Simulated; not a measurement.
# Charge transition levels of N started midway between two neighbours in wurtzite AlN

Supercell of 97 atoms (a = 9.341 Å, b = 10.787 Å, c = 9.967 Å, α = 90.00°, β = 90.00°, γ = 90.00°), the single k point (¼, ¼, ¼) without its symmetry partners, the program with PAW and plane waves, without spin–orbit coupling. Each charge state was relaxed with PBEsol; other functionals are single points on PBEsol atoms; where several starts ran, each row takes the lowest. The valence top and gap of the host come from its small cell on a dense mesh, with the band extrema sought between the mesh points, lined up by the mean potential. Energies hold the monopole and alignment terms (assumed dielectric constant 8.5) and put the Fermi level at the host's valence top.

PBEsol (host gap 4.09 eV):

| charge | energy less that of q = +1 (eV) | moment (μB) | nearest atoms to the placed atom or the middle of the vacant sites (Å) |
| --- | --- | --- | --- |
| +1 | 0.000 | 2.0 | N 1.28, Al 1.88, Al 1.89, Al 2.58 |
| 0 | 1.398 | 1.0 | N 1.38, Al 1.84, Al 1.86, Al 2.21 |

Q: Where do the PBEsol transition levels lie? A level (q/q′) is [E(q′) − E(q)]/(q − q′).

A: Among the charges computed, from the valence top: (+1/0) at 1.40 eV.

HSE06 (host gap 5.54 eV):

```tsv
charge	energy less that of q = +1 (eV)	moment (μB)	nearest atoms to the placed atom or the middle of the vacant sites (Å)
+1	0.000	2.0	N 1.28, Al 1.88, Al 1.89, Al 2.58
0	2.223	1.0	N 1.38, Al 1.84, Al 1.86, Al 2.21
```

Q: Where do the HSE06 transition levels lie? A level (q/q′) is [E(q′) − E(q)]/(q − q′).

A: Among the charges computed, from the valence top: (+1/0) at 2.22 eV.

Q: By HSE06 the formation energies against the elements at the valence top are 2.65 eV (q = +1), 4.87 eV (q = 0). Which of these states is stable with the Fermi level 4.16 eV above the valence top?

A: E(q) + q·E_F gives 6.81 eV (q = +1), 4.87 eV (q = 0), so q = 0 (charges beyond the list could lie lower).

Semilocal functionals tend to spread a hole or an electron that a hybrid traps, and a hybrid on PBEsol atoms lacks the distortion that traps it.

Each state relaxed from few starts and may have missed a lower structure; the structure can change with the charge, also beyond the atoms listed.

The added nitrogen binds to a host nitrogen, and the short N–N distance with its spin suggests a molecular pair sharing one anion site. Counted as ionic, the positive state then holds a dinitrogen unit isoelectronic with O₂, with two parallel spins in the π* shell. The neutral state adds a third π* electron, as in superoxide. This accounts for the fall in moment from 2.0 to 1.0 μB and, because the added electron is antibonding, for the stretch of the N–N bond from 1.28 to 1.38 Å. The nearest Al ions move in as the pair grows more negative, though the third remains only weakly bound.

Both functionals put the donor level below midgap, too deep to supply free electrons; in p-type material the positive state would instead compensate acceptors. The HSE06 gap still falls short of experiment, probably because its share of exact exchange is too small for so weakly screening a host. The triplet's lead over a singlet in the positive state isn't shown.

Wall-clock times, where recorded: PBEsol single point (2 runs), 0.7 to 31 s each on 7 threads; HSE06 single point (5 runs), 11 s to 5.6 min each on 2 to 8 threads, plus one NVIDIA GB200 or GB300 or H100 GPU for 3 of the runs; PBEsol relaxation (2 runs, 97 atoms), 8.3 to 83 s each on one NVIDIA GB200 or H100 GPU, with 2 to 8 threads. They ran on 2 to 8 threads of AMD EPYC 7R13 or Arm Neoverse V2 (where recorded), plus one NVIDIA GB200 or GB300 or H100 GPU for 5 of the runs. This isn't a like-for-like benchmark. Some machines were shared with other jobs. The program was a development build.
